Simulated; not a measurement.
**SnPd2, settings compared**

The command:

```bash
dft run input.yaml --threads 1 --pin off --max-ram 2560MiB --backend cpu --events-out ev --progress --plain --runs-dir out
```

The input file (plane waves):

```yaml
crystal:
  lattice:
    - [0.0, 3.801917, 3.801917]
    - [3.801917, 0.0, 3.801917]
    - [3.801917, 3.801917, 0.0]
  atoms:
    - { symbol: Sn, position: [0.0, 0.0, 0.0] }
    - { symbol: Sn, position: [0.25, 0.25, 0.25] }
    - { symbol: Pd, position: [0.625, 0.625, 0.625] }
    - { symbol: Pd, position: [0.125, 0.625, 0.625] }
    - { symbol: Pd, position: [0.625, 0.625, 0.125] }
    - { symbol: Pd, position: [0.625, 0.125, 0.625] }
  symmetry: { tolerance: 0.0003 }
kpoints:
  mp_grid: { grid: [4, 4, 4], shift: [0, 0, 0] }
magnetization:
  spin_polarized: false
scf:
  occupations: { method: fermi_dirac }
hamiltonian:
  pseudopotentials: { kind: paw }
  xc: r2scan
basis:
  ecutwfc: 500
output:
  forces: true
  stress: true
  eigenvalues: true
  write_density: true
  write_potential: true
  elf: true
  volumetric_format: npy
```

Origin of the cell: a known structure type with other elements, at an estimated volume, so it need not be a known compound.

The smearing width isn't typed, so it takes its default of 0.1 eV.

Output of this run (shortened):

```
SCF iter   1: F=—  HF=-40021.072228 eV  Δρ=1.21e-2  dr2=1.16e-1  dr2_τ=3.28e-2  defer=4
SCF iter   2: F=—  HF=-40021.120900 eV  Δρ=6.32e-3  dr2=1.42e-2  dr2_τ=2.44e-3  defer=9
SCF iter   3: F=—  HF=-40021.119390 eV  Δρ=2.60e-3  dr2=6.03e-3  dr2_τ=2.57e-4  defer=9
SCF iter   4: F=—  HF=-40021.118684 eV  Δρ=3.48e-4  dr2=2.05e-4  dr2_τ=6.08e-6  defer=9
SCF iter   5: F=—  HF=-40021.118749 eV  Δρ=1.76e-4  dr2=2.81e-5  dr2_τ=5.48e-7  defer=9
SCF iter   6: F=—  HF=-40021.118764 eV  Δρ=5.62e-5  dr2=3.32e-6  dr2_τ=6.17e-8  defer=9
SCF iter   7: F=—  HF=-40021.118768 eV  Δρ=1.24e-5  dr2=1.89e-7  dr2_τ=9.11e-9  defer=9
SCF iter   8: F=-40021.118768 eV  HF=-40021.118768 eV  Δρ=3.77e-6  dr2=1.57e-8  dr2_τ=1.91e-10
SCF 1 converged in 8 iterations: F = -40021.118768 eV  dr2 = 1.57e-8
SCF converged after 8 iterations
Free energy (F): -40021.118768 eV
Harris-Foulkes:  -40021.118768 eV  (|F-HF|=8.64e-9)
Internal energy: -40020.990085 eV  (E = F + TS)
E sigma→0 (E₀):  -40021.054426 eV
Entropy (-TS):   -0.128683 eV (-21.447 meV/atom)
Fermi energy:    16.116699 eV
--- Per-component energies (eV) ---
  E_band       = -921.953754
  E_kinetic    = 2434.429556
  E_local      = -10032.962887  (includes V_loc(G=0)·N_el)
  E_nonlocal   = 805.565394
  E_hartree    = 4524.141824
  E_xc         = -1390.356537
  E_vxc        = -1139.750974  (∫ρ·V_xc dr)
  E_paw        = -23407.729980  (= ΣΔE_a)
  E_vpaw       = -2119.917215  (= ΣTr[D̂ρ^β])
  E_aug_tail   = 0.000458  (compensation charges beyond the density's cutoff)
  E_vtau       = 82.391876  (kinetic-family band-sum trace: ∫τ·v_τ [+ j·A + Jᵃ·Aᵃ] dr)
  E_ewald      = -12953.740206
  E_core_change = -0.337707  (= ΣΔE_core)
  E_smearing   = -0.128683  (= −TS)
  Σ components = -40021.118768   (vs F -40021.118768, Δ=0.00e0)
--- Forces (eV/Å), atoms counted from 1 ---
  atom   1  Sn    -0.000000    -0.000000    -0.000000
  atom   2  Sn    -0.000000     0.000000     0.000000
  atom   3  Pd     0.000000    -0.000000     0.000000
  atom   4  Pd     0.000000    -0.000000     0.000000
  atom   5  Pd     0.000000     0.000000     0.000000
  atom   6  Pd     0.000000    -0.000000     0.000000
  max |Σ_I F_I| component: 2.41e-16 eV/Å
--- Stress (GPa, compression-positive) ---
       -2.968792      -0.000000      -0.000000
        0.000000      -2.968792       0.000000
        0.000000       0.000000      -2.968792
  P = ⅓ Tr σ = -2.9688 GPa (-29.688 kbar)
```

The same input was run again with these changes:

1. `crystal.symmetry` { tolerance: 0.0003 } → { detect: false }; `scf.initial_density.chi_scale` default → 0.0; `scf.mixing.algorithm` default → anderson; `scf.mixing.beta` default → 0.9; `scf.mixing.ndim` default → 2
2. `basis.ecutwfc` 500 → "14.7 Ry"; `accuracy` default → low
3. `scf.occupations.method` fermi_dirac → cold; `scf.occupations.width` default → 0.3; `scf.mixing.algorithm` default → broyden; `scf.mixing.beta` default → 0.9; `scf.mixing.ndim` default → 8; `kpoints.mp_grid.grid` [4, 4, 4] → [5, 5, 5]
4. `crystal.lattice` scaled; `scf.max_iter` default → 100

```tsv
run	end	SCF iterations	P (GPa)	max force component (eV/Å)	moment (μB)	ΔE(σ→0) (meV/atom)
base	converged	8	-2.97	0.000	–	0
1	converged	17	-2.97	0.000	–	0.00
2	converged	9	-0.04	0.000	–	9729.22
3	converged	8	-3.17	0.000	–	1.41
4	converged	11	1818.84	0.000	–	–
```

Energies are compared only where functional, datasets, charge and starting cell are the same.

Not properties of the system: run 2 (too coarse or loose: `basis.ecutwfc` = "14.7 Ry", `accuracy` = low), run 3 (too coarse or loose: `scf.occupations.width` = 0.3), run 4 (a lattice far too small).

Caveats of the base run: the k mesh is coarse if the cell is a metal.

Run 2: the cutoff lies below the datasets' advice.
Run 3: wide smearing.

Time of the base run: 9.8 s of wall time on 1 CPU thread(s) of a shared host, from the program's own first density.
